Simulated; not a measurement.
The calculation used DFT PBE, scalar-relativistic, plane waves, PAW. Several structures of VSeS₃ were relaxed, and the powder pattern of one of them was computed from 10° to 70° in 2θ (λ = 1.5406 Å; lines under 1 % are left out).

Cu Kα1 powder pattern (kinematic, no thermal factors).
```tsv
2θ (°)	relative intensity
27.66	96
34.05	65
39.52	100
48.92	39
57.12	63
64.62	16
68.20	24
```

Question: Which structure gives it?
A.

Space group P6_3/mmc (No. 194). a = 6.400 Å, b = 6.400 Å, c = 5.431 Å, α = 90.00°, β = 90.00°, γ = 120.00°
```tsv
atom	site	symmetry	x	y	z
V	2a	-3m.	0.0000	0.0000	0.0000
Se	2d	-6m2	0.3333	0.6667	0.7500
S	6h	mm2	0.1693	0.3387	0.2500
```

B.

Space group P4mm (No. 99). a = 4.631 Å, b = 4.631 Å, c = 5.953 Å, α = 90.00°, β = 90.00°, γ = 90.00°
| atom | site | symmetry | x | y | z |
| --- | --- | --- | --- | --- | --- |
| V | 1b | 4mm | 0.5000 | 0.5000 | 0.5454 |
| Se | 1a | 4mm | 0.0000 | 0.0000 | 0.8012 |
| S | 1b | 4mm | 0.5000 | 0.5000 | 0.2054 |
| S | 2c | 2mm. | 0.5000 | 0.0000 | 0.6646 |

C.

Space group Pm-3m (No. 221). a = 4.557 Å, b = 4.557 Å, c = 4.557 Å, α = 90.00°, β = 90.00°, γ = 90.00°
```
atom  site  symmetry       x       y       z
   V    1a      m-3m  0.0000  0.0000  0.0000
  Se    1b      m-3m  0.5000  0.5000  0.5000
   S    3d    4/mm.m  0.5000  0.0000  0.0000
```

Answer: C. Its strongest line, at 2θ = 39.52°, has d = λ/(2 sin θ) = 2.279 Å and is the (2 0 0) reflection of the conventional Pm-3m cell with a = 4.557 Å. The others have their strongest lines at 36.4° (A); 14.9° (B).

The cells needn't be stable.
